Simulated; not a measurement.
Input, command and steps of a relaxation.

```yaml
crystal:
  lattice:
    - [0.0, 4.2196880675, 4.2196880675]
    - [4.2196880675, 0.0, 4.2196880675]
    - [4.2196880675, 4.2196880675, 0.0]
  atoms:
    - { symbol: Pt, position: [0.0, 0.0, 0.0] }
    - { symbol: I, position: [0.5, 0.5, 0.5] }
    - { symbol: I, position: [0.25, 0.25, 0.25] }
    - { symbol: I, position: [0.75, 0.75, 0.75] }
basis:
  ecutwfc: 420
kpoints:
  mp_grid: { grid: [4, 4, 4] }
hamiltonian:
  xc: pbe
scf:
  occupations: { method: gaussian, width: 0.1 }
  lower_state_search: "off"
output:
  forces: true
  stress: true
  eigenvalues: true
relax:
  adjacent_minimum: "off"
  f_tol: 0.04
  max_steps: 70
  cell: { stress_tol: 0.4 }
```

```bash
dft run input.yaml --threads 1 --pin off --max-ram 2560MiB --backend cpu --events-out ev --progress --plain --runs-dir out
```

These are results of DFT PBE, scalar-relativistic, plane waves, PAW, not measurements.

Of 5 frames 5 are shown, positions in Å and forces in eV/Å; the SCF threshold varies from step to step. Steps run on the plane waves of an earlier cell, with a Pulay correction in the pressure. The basis is chosen afresh for the last frame, the zero of the energies, and at times for earlier ones too; energy and pressure step there, also at an unchanged geometry.

```xyz
4
Lattice="0.0000 4.2197 4.2197 4.2197 0.0000 4.2197 4.2197 4.2197 0.0000" Properties=species:S:1:pos:R:3:forces:R:3 pbc="T T T" step=1 free_energy_over_end_meV_per_atom=222.65 pressure_GPa=-5.38
Pt    0.0000    0.0000    0.0000    0.0000    0.0000    0.0000
I     4.2197    4.2197    4.2197    0.0000    0.0000    0.0000
I     2.1098    2.1098    2.1098    0.0000    0.0000    0.0000
I     6.3295    6.3295    6.3295    0.0000    0.0000    0.0000
4
Lattice="0.0000 4.0140 4.0140 4.0140 0.0000 4.0140 4.0140 4.0140 0.0000" Properties=species:S:1:pos:R:3:forces:R:3 pbc="T T T" step=2 free_energy_over_end_meV_per_atom=61.99 pressure_GPa=-4.03
Pt    0.0000    0.0000    0.0000    0.0000    0.0000    0.0000
I     4.0140    4.0140    4.0140    0.0000    0.0000    0.0000
I     2.0070    2.0070    2.0070    0.0000    0.0000    0.0000
I     6.0210    6.0210    6.0210    0.0000    0.0000    0.0000
4
Lattice="0.0000 3.8083 3.8083 3.8083 0.0000 3.8083 3.8083 3.8083 0.0000" Properties=species:S:1:pos:R:3:forces:R:3 pbc="T T T" step=3 free_energy_over_end_meV_per_atom=-0.33 pressure_GPa=0.73
Pt    0.0000    0.0000    0.0000    0.0000    0.0000    0.0000
I     3.8083    3.8083    3.8083    0.0000    0.0000    0.0000
I     1.9041    1.9041    1.9041    0.0000    0.0000    0.0000
I     5.7124    5.7124    5.7124    0.0000    0.0000    0.0000
4
Lattice="0.0000 3.8372 3.8372 3.8372 0.0000 3.8372 3.8372 3.8372 0.0000" Properties=species:S:1:pos:R:3:forces:R:3 pbc="T T T" step=4 free_energy_over_end_meV_per_atom=-1.13 pressure_GPa=-0.26
Pt    0.0000    0.0000    0.0000    0.0000    0.0000    0.0000
I     3.8372    3.8372    3.8372    0.0000    0.0000    0.0000
I     1.9186    1.9186    1.9186    0.0000    0.0000    0.0000
I     5.7558    5.7558    5.7558    0.0000    0.0000    0.0000
4
Lattice="0.0000 3.8372 3.8372 3.8372 0.0000 3.8372 3.8372 3.8372 0.0000" Properties=species:S:1:pos:R:3:forces:R:3 pbc="T T T" step=5 free_energy_over_end_meV_per_atom=0.00 pressure_GPa=-0.28
Pt    0.0000    0.0000    0.0000    0.0000    0.0000    0.0000
I     3.8372    3.8372    3.8372    0.0000    0.0000    0.0000
I     1.9186    1.9186    1.9186    0.0000    0.0000    0.0000
I     5.7558    5.7558    5.7558    0.0000    0.0000    0.0000
```

The start puts this composition into another compound's structure type, which needn't suit it. At the end the space group is Fm-3m (tolerance 0.05 Å).

Time: 8 s on 1 thread of Intel(R) Xeon(R) 6975P-C (Granite Rapids), on a shared host, peak memory 0.44 GiB.

The k mesh is coarse. Spin–orbit coupling is left out, which can shift energies with elements as heavy as these. Spin polarisation was left out, and a magnetic state may lie lower.